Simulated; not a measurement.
# H₂SeO₄: ¹⁷O nuclear quadrupole resonance

Cell: a structure deposited in the COD whose atoms were relaxed with PBE, the cell held.

```cif
data_H2SeO4
_symmetry_space_group_name_H-M 'P2_12_12_1'
_symmetry_Int_Tables_number 19
_cell_length_a 4.6233
_cell_length_b 8.1807
_cell_length_c 8.5416
_cell_angle_alpha 90.000
_cell_angle_beta 90.000
_cell_angle_gamma 90.000
loop_
_atom_site_label
_atom_site_type_symbol
_atom_site_symmetry_multiplicity
_atom_site_Wyckoff_symbol
_atom_site_fract_x
_atom_site_fract_y
_atom_site_fract_z
H1 H 4 a 0.1876 0.2732 0.2928
H5 H 4 a 0.7389 0.5410 0.4902
Se Se 4 a 0.1857 0.5386 0.3770
O13 O 4 a 0.3416 0.3556 0.3252
O17 O 4 a 0.9285 0.4792 0.5120
O21 O 4 a 0.4509 0.6373 0.4607
O25 O 4 a 0.0349 0.6268 0.2268
```

One atom of each set is listed.

The numbers come from a DFT calculation (r2SCAN, plane waves and PAW, scalar-relativistic, 500 eV cutoff, Γ-centred 5×3×3 k-points, Fermi–Dirac smearing 0.02 eV).

¹⁷O: I = 5/2, Q = -25.58 mb (year-2017 value). Static lattice, zero field.

Task: Predict the zero-field ¹⁷O lines of each site.

Result: For I = 5/2 and η = 0 the lines are 3|C_Q|/20 and twice that; η pulls their ratio below 2. At large η the states mix, and weaker lines appear at sums of the main ones; lines under 5 % of the strongest are left out.

```tsv
site	atoms	V_zz (10²¹ V/m²)	C_Q (MHz)	η	line frequencies (MHz)
O13	4	16.60	-10.3	0.90	2.55, 2.76, 5.31
O17	4	16.69	-10.3	0.84	2.45, 2.80, 5.25
O21	4	19.30	-11.9	0.14	1.83, 3.57
O25	4	19.22	-11.9	0.14	1.82, 3.55
```

At O21 and O25 V_zz points along its bond to Se (within 3°) in each case.

The largest force is 0.8 eV/Å, so the atoms aren't at the calculated equilibrium and relaxing them would move these values. The entry's hydrogen positions were far off; the other atoms hardly move on relaxation.

Timing: the run behind this (28 atoms in its input) took 1.8 min on one thread of Arm Neoverse V2. Launch command: `dft run input.yaml --threads 1 --pin off --max-ram 3072MiB --backend cpu --events-out ev --progress --plain --runs-dir out`. The host was shared, so the time is rough. The program was a development build.
